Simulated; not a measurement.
Theory: DFT PBE, scalar-relativistic, plane waves, PAW. All cells share a 420 eV cutoff and Γ-centred k meshes spaced at most about 0.3 Å⁻¹ (about 0.25 or finer for metals, 2π included). No spin polarisation.

These are static total energies at zero pressure.

Two relaxed structures of LiSc2:

A. Space group P6/mmm (No. 191), hexagonal, a = 5.235 Å, c = 2.915 Å. Around Li lie 2 Li at 2.92 Å and 12 Sc at 3.36 Å; Sc has 5 Sc at 2.92–3.02 Å and 6 Li at 3.36 Å.

B. Space group R-3m (No. 166), trigonal, a = 3.249 Å, c = 23.306 Å. Around Li lie 6 Sc at 3.22 Å and 6 Li at 3.25 Å; Sc has 9 Sc at 3.15–3.25 Å and 3 Li at 3.22 Å.

Question: Which is lower in energy, and by how much?

Answer: B is lower, by 224 meV/atom. A has space group P6/mmm (No. 191), 23.1 Å³/atom and no gap on its mesh; B has space group R-3m (No. 166), 23.7 Å³/atom and no gap. Counting all near atoms (those within 1.25 times the shortest distance at each site; a plus sign parts nearer from farther groups), A has Li 2+12, Sc 5+6 and B has Li 12, Sc 12. Even the lower one lies +0.13 eV/atom against the reference forms of the elements (uncorrected), so neither is stable at this level. Both come from invented guesses. The lowest form computed isn't among them: it has Li and Sc ordered on hcp sites, space group P6_3/mmc (No. 194), 23.7 Å³/atom and lies 5 meV/atom below the best shown.

Cells relaxed within their symmetry can be saddle points. Some types were kept out of the candidates beforehand, so the set may lack a known form.
